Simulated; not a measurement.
Theory: DFT PBE, scalar-relativistic, plane waves, PAW. All cells share a 420 eV cutoff and Γ-centred k meshes spaced about 0.3 Å⁻¹ or finer (0.25 for metals, 2π included). No spin polarisation.

All energies are static (0 K, no zero-point motion).

Compare these two cells of Sb2Se5, each relaxed at this level.

A.

```cif
data_structure
_symmetry_space_group_name_H-M 'R-3m:H'
_symmetry_Int_Tables_number 166
_cell_length_a 4.1894
_cell_length_b 4.1894
_cell_length_c 36.0642
_cell_angle_alpha 90.000
_cell_angle_beta 90.000
_cell_angle_gamma 120.000
_cell_volume 548.17
loop_
_atom_site_label
_atom_site_type_symbol
_atom_site_symmetry_multiplicity
_atom_site_Wyckoff_symbol
_atom_site_fract_x
_atom_site_fract_y
_atom_site_fract_z
_atom_site_occupancy
Sb1 Sb 6 c 0.33333 0.66667 0.74355 1
Se1 Se 6 c 0.33333 0.66667 0.87576 1
Se2 Se 6 c 0.66667 0.33333 0.70241 1
Se3 Se 3 b 0.66667 0.33333 0.83333 1
```

B.

```cif
data_structure
_symmetry_space_group_name_H-M 'R-3m:H'
_symmetry_Int_Tables_number 166
_cell_length_a 4.1825
_cell_length_b 4.1825
_cell_length_c 38.4611
_cell_angle_alpha 90.000
_cell_angle_beta 90.000
_cell_angle_gamma 120.000
_cell_volume 582.68
loop_
_atom_site_label
_atom_site_type_symbol
_atom_site_symmetry_multiplicity
_atom_site_Wyckoff_symbol
_atom_site_fract_x
_atom_site_fract_y
_atom_site_fract_z
_atom_site_occupancy
Sb1 Sb 6 c 0.33333 0.66667 0.91526 1
Se1 Se 6 c 0.66667 0.33333 0.96047 1
Se2 Se 6 c 0.33333 0.66667 0.78913 1
Se3 Se 3 a 0.00000 0.00000 0.00000 1
```

Question: Which would you expect to be lower, and how large is the difference?

Answer: They are level within the accuracy (4 meV/atom apart, with A the lower in these runs). A has space group R-3m (No. 166), 26.1 Å³/atom and no gap on its mesh; B has space group R-3m (No. 166), 27.7 Å³/atom and no gap. In A, around Sb lie 6 Se at 2.84–2.96 Å; Se on a site of symmetry 3m is surrounded by 3 Se at 2.86 Å and 3 Sb at 2.96 Å; Se on a second site of symmetry 3m has 3 Sb at 2.84 Å; 1 more site not described. In B, around Sb lie 6 Se at 2.82–2.98 Å; Se on a site of symmetry 3m is surrounded by 3 Se at 2.85 Å and 3 Sb at 2.98 Å; Se on a second site of symmetry 3m is surrounded by 3 Sb at 2.82 Å; 1 more site not described. Both come from trial cells of a structure search, whose lowest cell (C2/m, 38.1 Å³/atom) lies 98 meV/atom below the lower of the two.

For metals, differences of a few meV/atom aren't resolved. No dispersion correction is applied, so the spacing and binding between layers, chains or molecules are poorly described (R-3m at 26.1 Å³/atom, R-3m at 27.7 Å³/atom), and this can change margins and order among such cells. These runs have no spin–orbit coupling, which can matter for Sb. Cells relaxed within their symmetry can be saddle points. Some types were kept out of the candidates beforehand, so the set may lack a known form.

Run times: 3 of the runs behind this (PBE cell relaxation; inputs of 7 atoms) took 6.8 to 11 min of wall time each, on one thread of Intel Xeon 6975P-C (Granite Rapids). Launch command: `dft run input.yaml --threads 1 --pin off --max-ram 2560MiB --backend cpu --events-out ev --progress --plain --runs-dir out`. The hosts were shared with other jobs. The program was a development build.
